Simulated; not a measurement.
All cells: G0W0@PBE, full frequency by contour deformation, all-electron datasets in plane waves (scalar-relativistic, Gaussian nuclei); response cutoff 200 eV, empty bands to 200 eV, primitive cells on a 4×4×4 mesh, no spin-orbit coupling. Band edges are those of the mesh. The mesh is coarse, the sums aren't at the basis limit and many cells are compressed or hypothetical, so the values aren't those of the ambient crystals.

Question: Order these cells by the G0W0 correction to the gap between the Kohn-Sham band edges, largest first.
A. AlP (F-43m), 2 atoms, 18.3 Å³ an atom
B. HfO₂ (Fm-3m), 3 atoms, 10.0 Å³ an atom
C. LiH (Fm-3m), 2 atoms, 8.5 Å³ an atom
D. Rb₂O (Fm-3m), 3 atoms, 18.6 Å³ an atom
E. OsO$_{2}$ (Fm-3m), 3 atoms, 9.5 Å³ an atom

Answer: C (1.75 eV), B (1.48 eV), D (1.13 eV), E (0.88 eV), A (0.80 eV).

Model cells at fixed atoms, which needn't be the relaxed known crystals. OsO2: open d or f shells are treated without spin polarisation, so the state needn't be the lowest. The mesh overscreens AlP strongly, which shrinks the G0W0 correction.
